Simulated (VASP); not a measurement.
# Ti₂B: molecular dynamics with a thermostat

Ti₂B, I4/mcm (no. 140), 12 atoms in the cell. PBE, molecular dynamics; PAW potentials Ti, B (PBE set).

Ensemble: Nose-Hoover; Target temperature (K): 600.

## Input

INCAR:
```
SYSTEM = Ti2B
  ALGO = Fast
  EDIFF = 1E-6
  ENCUT = 320
  GGA = PE
  IBRION = 0
  ISIF = 2
  ISMEAR = -1
  ISYM = 0
  KPAR = 2
  LASPH = .TRUE.
  LCHARG = .FALSE.
  LREAL = Auto
  LWAVE = .FALSE.
  MDALGO = 2
  NELM = 60
  NELMIN = 4
  NSW = 60
  POTIM = 1.0
  PREC = Normal
  RANDOM_SEED = 802823 0 0
  SIGMA = 0.05
  SMASS = 0
  TEBEG = 600
```

KPOINTS:
```
k-points
0
Gamma
  2 2 3
```

POSCAR:
```
Ti2B
1.0
    5.6581380000      0.0000000000      0.0000000000
    0.0000000000      5.6581380000      0.0000000000
    0.0000000000      0.0000000000      4.7365300000
Ti B
8 4
Direct
    0.3356000000      0.1644000000      0.0000000000
    0.1644000000      0.3356000000      0.5000000000
    0.3356000000      0.8356000000      0.5000000000
    0.1644000000      0.6644000000      0.0000000000
    0.8356000000      0.6644000000      0.5000000000
    0.6644000000      0.8356000000      0.0000000000
    0.8356000000      0.3356000000      0.0000000000
    0.6644000000      0.1644000000      0.5000000000
    0.0000000000      0.0000000000      0.2500000000
    0.0000000000      0.0000000000      0.7500000000
    0.5000000000      0.5000000000      0.7500000000
    0.5000000000      0.5000000000      0.2500000000
```

Commands:
```
cat potpaw_PBE.64/Ti/POTCAR potpaw_PBE.64/B/POTCAR > POTCAR
mpirun -np 2 vasp_std > vasp.out
```

## Result

- Mean temperature (K): 601
- Spread of the conserved energy (meV/atom): 0.33
- Rise of the mean potential energy above the start (meV/atom): 70.6
- Electronic steps per ionic step after the first: 4.7

Course of the run:

| Time (fs) | Temperature (K) | Potential energy less the first (meV/atom) | Conserved energy less the first (meV/atom) |
|---|---|---|---|
| 1 | 600 | 0.0 | 0.00 |
| 6 | 549 | 6.3 | -0.01 |
| 10 | 467 | 18.4 | -0.00 |
| 15 | 399 | 35.2 | 0.02 |
| 19 | 435 | 44.6 | 0.06 |
| 24 | 662 | 48.4 | 0.11 |
| 28 | 924 | 49.9 | -0.05 |
| 33 | 859 | 74.7 | -0.17 |
| 37 | 458 | 117.5 | 0.07 |
| 42 | 387 | 127.5 | 0.04 |
| 46 | 663 | 105.6 | -0.14 |
| 51 | 783 | 105.4 | -0.14 |
| 55 | 664 | 120.0 | -0.05 |
| 60 | 538 | 131.6 | -0.01 |

REPORT:
```
MDALGO =   2
               SCALING =       0
                 CNEXP =     9.000   14.000
           RANDOM_SEED =            802823                0                0

   original number of atomic DOF:         33
   number of independent constraints:      0
   number of active DOF:                  33

========================================
         MD step No.       1
========================================

  Atomic velocities initialized by STEP_tb

  >Energies
                    E_tot             E_pot             E_kin               EPS                ES
   e_b>   -0.93132512E+02   -0.93985820E+02    0.85330788E+00    0.00000000E+00    0.00000000E+00

  >Temperature
               T_sim     T_inst
   tmprt>    600.000    600.131

  >Thermostat:
           s(n+1) sdot(n+1)      s(n)   sdot(n)        Qs
   s_b>   0.00000   0.00001   0.00000   0.00000   0.04168

           RANDOM_SEED =            802823               72                0

[... steps left out ...]

========================================
         MD step No.      60
========================================

  >Energies
                    E_tot             E_pot             E_kin               EPS                ES
   e_b>   -0.93132653E+02   -0.92406195E+02    0.76498458E+00    0.67220555E-03   -0.14921149E+01

  >Temperature
               T_sim     T_inst
   tmprt>    600.000    538.014

  >Thermostat:
           s(n+1) sdot(n+1)      s(n)   sdot(n)        Qs
   s_b>  -0.87204   0.00180  -0.87450   0.00312   0.04168

           RANDOM_SEED =            802823               72                0
```

OSZICAR:
```
N       E                     dE             d eps       ncg     rms          rms(c)
DAV:   1     0.171548505424E+03    0.17155E+03   -0.11035E+04   464   0.928E+02
DAV:   2    -0.683209105720E+02   -0.23987E+03   -0.23293E+03   464   0.247E+02
DAV:   3    -0.110581118913E+03   -0.42260E+02   -0.40044E+02   728   0.972E+01
DAV:   4    -0.112979920197E+03   -0.23988E+01   -0.23436E+01   598   0.243E+01
DAV:   5    -0.113029517597E+03   -0.49597E-01   -0.49531E-01   614   0.304E+00    0.432E+01
RMM:   6    -0.926080137400E+02    0.20422E+02   -0.93806E+01   472   0.569E+01    0.588E+00
RMM:   7    -0.946132539189E+02   -0.20052E+01   -0.28318E+01   485   0.195E+01    0.659E+00
RMM:   8    -0.946179877529E+02   -0.47338E-02   -0.23362E+00   498   0.775E+00    0.516E+00
RMM:   9    -0.959022514379E+02   -0.12843E+01   -0.24514E+01   660   0.258E+01    0.117E+01
RMM:  10    -0.944896453781E+02    0.14126E+01   -0.18802E+00   468   0.889E+00    0.565E+00
RMM:  11    -0.940963901992E+02    0.39326E+00   -0.15857E+00   470   0.481E+00    0.347E+00
RMM:  12    -0.939935323387E+02    0.10286E+00   -0.10424E+00   475   0.355E+00    0.233E+00
[... left out ...]
     59 T=   549. E= -.93132690E+02 F= -.92416565E+02 E0= -.92388677E+02  EK= 0.78104E+00 SP= -.15E+01 SK= 0.13E-02
[... last step whole ...]
       N       E                     dE             d eps       ncg     rms          rms(c)
DAV:   1    -0.924061828596E+02    0.10383E-01   -0.38985E-03   902   0.771E-01    0.156E-02
RMM:   2    -0.924062012474E+02   -0.18388E-04   -0.31514E-04   464   0.125E-01    0.257E-02
RMM:   3    -0.924061952969E+02    0.59505E-05   -0.53468E-05   469   0.561E-02    0.710E-03
RMM:   4    -0.924061953049E+02   -0.80433E-08   -0.11504E-05   471   0.144E-02    0.522E-03
RMM:   5    -0.924061951291E+02    0.17577E-06   -0.20989E-06   295   0.693E-03
     60 T=   538. E= -.93132653E+02 F= -.92406195E+02 E0= -.92378039E+02  EK= 0.76498E+00 SP= -.15E+01 SK= 0.67E-03
```

Limits: 60 fs of 12 atoms are too short for converged averages; the cell is only 4.7 Å across, so each atom moves in step with near copies of itself.

VASP 6.6.1 took 183 s on 2 cores (Intel Xeon 6975P-C (Granite Rapids)), a shared host.
